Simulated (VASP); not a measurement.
Input of a VASP 6.6.1 run:

The input INCAR:

```
SYSTEM = Ni2Ge
ALGO = Fast
EDIFF = 1E-4
EDIFFG = -0.08
ENCUT = 520
GGA = PE
IBRION = 2
ISIF = 3
ISMEAR = 0
ISPIN = 2
KPAR = 2
LASPH = .TRUE.
LCHARG = .FALSE.
LMAXMIX = 4
LORBIT = 11
LREAL = .FALSE.
LWAVE = .FALSE.
MAGMOM = 1 1 1 1 0 0
NELM = 60
NSW = 24
PREC = Normal
SIGMA = 0.15
```

Contents of KPOINTS:

```
k-points
0
G
  5 5 4
  0 0 0
```

File POSCAR:

```
Ni2Ge
1.0
    4.1230066500      0.0000000000      0.0000000000
   -2.0615033200      3.5706285000      0.0000000000
    0.0000000000      0.0000000000      5.0507474700
Ni Ge
4 2
Direct
    0.3333333300      0.6666666700      0.7500000000
    0.6666666700      0.3333333300      0.2500000000
    0.0000000000      0.0000000000      0.0000000000
    0.0000000000      0.0000000000      0.5000000000
    0.3333333300      0.6666666700      0.2500000000
    0.6666666700      0.3333333300      0.7500000000
```

Potentials or basis: VASP PAW PBE potentials, release 64 (Ni, Ge_d).

Command:

```bash
$ cat potpaw_PBE.64/Ni/POTCAR potpaw_PBE.64/Ge_d/POTCAR > POTCAR
$ mpirun -np 2 vasp_std > vasp.out
```

Question: Predict the relaxed volume.

Answer: 11.93 Å³/atom.

Question: Predict the relaxed cell.

Answer: a = 4.031 Å, b = 4.031 Å, c = 5.088 Å, α = 90.00°, β = 90.00°, γ = 120.00°.

Stress tensor (GPa, compression positive):
```
0.24 0.00 0.00
0.00 0.24 0.00
0.00 0.00 0.61
```

Run time: the PBE cell relaxation behind this (6 atoms in its input) took 61 s on 2 MPI ranks of Intel Xeon 6975P-C (Granite Rapids). The host was shared, so the time is rough.
